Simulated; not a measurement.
Molecular dynamics on a 2×2×2 supercell (32 atoms) of Li3Sb (BiF3 type), relaxed with r2SCAN. Forces come from r2SCAN: constant energy and volume (NVE), velocities drawn at 600 K, steps of 1 fs. Computed, non-magnetic; the trajectory is short and the cell small, so nothing here is a converged average. The structure comes from a prototype and may be hypothetical.

```yaml
crystal:
  lattice:
    - [0.0, 6.5433510999, 6.5433510999]
    - [6.5433510999, 0.0, 6.5433510999]
    - [6.5433510999, 6.5433510999, 0.0]
  atoms:
    - { symbol: Li, position: [0.125, 0.125, 0.125] }
    - { symbol: Li, position: [0.375, 0.375, 0.375] }
    - { symbol: Li, position: [0.25, 0.25, 0.25] }
    - { symbol: Sb, position: [0.0, 0.0, 0.0] }
    - { symbol: Li, position: [0.125, 0.125, 0.625] }
    - { symbol: Li, position: [0.375, 0.375, 0.875] }
    - { symbol: Li, position: [0.25, 0.25, 0.75] }
    - { symbol: Sb, position: [0.0, 0.0, 0.5] }
    - { symbol: Li, position: [0.125, 0.625, 0.125] }
    - { symbol: Li, position: [0.375, 0.875, 0.375] }
    - { symbol: Li, position: [0.25, 0.75, 0.25] }
    - { symbol: Sb, position: [0.0, 0.5, 0.0] }
    - { symbol: Li, position: [0.125, 0.625, 0.625] }
    - { symbol: Li, position: [0.375, 0.875, 0.875] }
    - { symbol: Li, position: [0.25, 0.75, 0.75] }
    - { symbol: Sb, position: [0.0, 0.5, 0.5] }
    - { symbol: Li, position: [0.625, 0.125, 0.125] }
    - { symbol: Li, position: [0.875, 0.375, 0.375] }
    - { symbol: Li, position: [0.75, 0.25, 0.25] }
    - { symbol: Sb, position: [0.5, 0.0, 0.0] }
    - { symbol: Li, position: [0.625, 0.125, 0.625] }
    - { symbol: Li, position: [0.875, 0.375, 0.875] }
    - { symbol: Li, position: [0.75, 0.25, 0.75] }
    - { symbol: Sb, position: [0.5, 0.0, 0.5] }
    - { symbol: Li, position: [0.625, 0.625, 0.125] }
    - { symbol: Li, position: [0.875, 0.875, 0.375] }
    - { symbol: Li, position: [0.75, 0.75, 0.25] }
    - { symbol: Sb, position: [0.5, 0.5, 0.0] }
    - { symbol: Li, position: [0.625, 0.625, 0.625] }
    - { symbol: Li, position: [0.875, 0.875, 0.875] }
    - { symbol: Li, position: [0.75, 0.75, 0.75] }
    - { symbol: Sb, position: [0.5, 0.5, 0.5] }
kpoints:
  mp_grid: { grid: [2, 2, 2] }
hamiltonian:
  xc: r2scan
scf:
  occupations: { method: fermi_dirac, width: 0.052 }
md:
  ensemble: nve
  temperature: 600
  timestep: 1.0
  n_steps: 30
  initial_velocities: maxwell_boltzmann
  seed: 6647
```

Command: `dft run input.yaml --threads 4 --pin off --max-ram 3686MiB --backend cpu --events-out ev --progress --plain --runs-dir out`. It ended after 7.6 min on 4 threads of Arm Neoverse N1, with other jobs on the host; peak host memory 3.2 GiB.

```
step  t (fs)  T (K)  free energy F from step 0 (meV/atom)  kinetic energy (meV/atom)  largest force (eV/Å)
   0       0    600                                   0.0                       75.1                  0.00
   1       1    599                                   0.2                       74.9                  0.06
   2       2    594                                   0.7                       74.4                  0.12
   3       3    587                                   1.7                       73.5                  0.19
   4       4    577                                   2.9                       72.2                  0.25
   5       5    564                                   4.5                       70.7                  0.31
   6       6    549                                   6.3                       68.8                  0.37
   7       7    532                                   8.5                       66.7                  0.42
   8       8    514                                  10.8                       64.3                  0.48
   9       9    493                                  13.4                       61.8                  0.54
  10      10    472                                  16.1                       59.1                  0.59
  11      11    449                                  18.9                       56.3                  0.64
  12      12    427                                  21.7                       53.4                  0.68
  13      13    404                                  24.6                       50.5                  0.72
  14      14    381                                  27.5                       47.7                  0.76
  15      15    359                                  30.3                       44.9                  0.79
```

The temperature goes from 600 K to 359 K in 15 fs. The atoms start on their lattice sites with kinetic energy alone, so much of it first passes into potential energy. The conserved energy stays within 0.03 meV an atom. By the last step the atoms have moved 0.17 Å in the root mean square, the drift of the whole cell taken out, 0.33 Å at most. The job's limit cut the run after 15 of 30 steps.

Positions (Å) and forces (eV/Å) at step 15:
```
Li   1.672   1.725   1.541    -0.178  -0.472   0.248
Li   4.880   4.971   5.056     0.038  -0.460  -0.283
Li   3.421   3.097   3.172     0.019   0.173   0.181
Sb  -0.025  -0.025  -0.012     0.023   0.046   0.026
Li   4.937   4.999   1.710    -0.075  -0.232  -0.222
Li   8.265   7.957   4.750    -0.395   0.557   0.302
Li   6.245   6.472   3.348     0.471   0.036  -0.069
Sb   3.314   3.296   0.010     0.015  -0.166   0.173
Li   4.789   1.556   4.895     0.381   0.142   0.085
Li   8.205   4.907   8.244    -0.001  -0.072  -0.054
Li   6.528   3.265   6.651    -0.182   0.007  -0.179
Sb   3.276   0.023   3.213     0.017  -0.394  -0.016
Li   8.240   4.728   5.029    -0.455   0.337  -0.556
Li  11.500   8.255   8.128    -0.236  -0.199   0.007
Li   9.770   6.419   6.401     0.168   0.119   0.140
Sb   6.477   3.239   3.246     0.217   0.012   0.323
Li   1.631   4.805   4.978     0.041   0.041  -0.098
Li   5.019   8.213   8.064    -0.162  -0.222   0.364
Li   3.397   6.548   6.440    -0.122  -0.107   0.286
Sb   0.010   3.262   3.257     0.029   0.048  -0.030
Li   4.862   8.332   4.790     0.192  -0.376   0.293
Li   8.183  11.314   8.154    -0.096   0.361   0.207
Li   6.514   9.750   6.595     0.223   0.050  -0.051
Sb   3.254   6.549   3.302     0.249   0.000   0.091
Li   4.955   5.081   8.271     0.040  -0.281  -0.109
Li   8.313   8.037  11.585    -0.343   0.457  -0.184
Li   6.856   6.623   9.881    -0.459  -0.006   0.159
Sb   3.253   3.302   6.577     0.225  -0.317  -0.088
Li   8.197   8.001   8.099     0.244   0.664   0.171
Li  11.397  11.326  11.507     0.488   0.591  -0.197
Li  10.019   9.912   9.914    -0.388  -0.071  -0.474
Sb   6.571   6.570   6.571     0.012  -0.268  -0.445
```
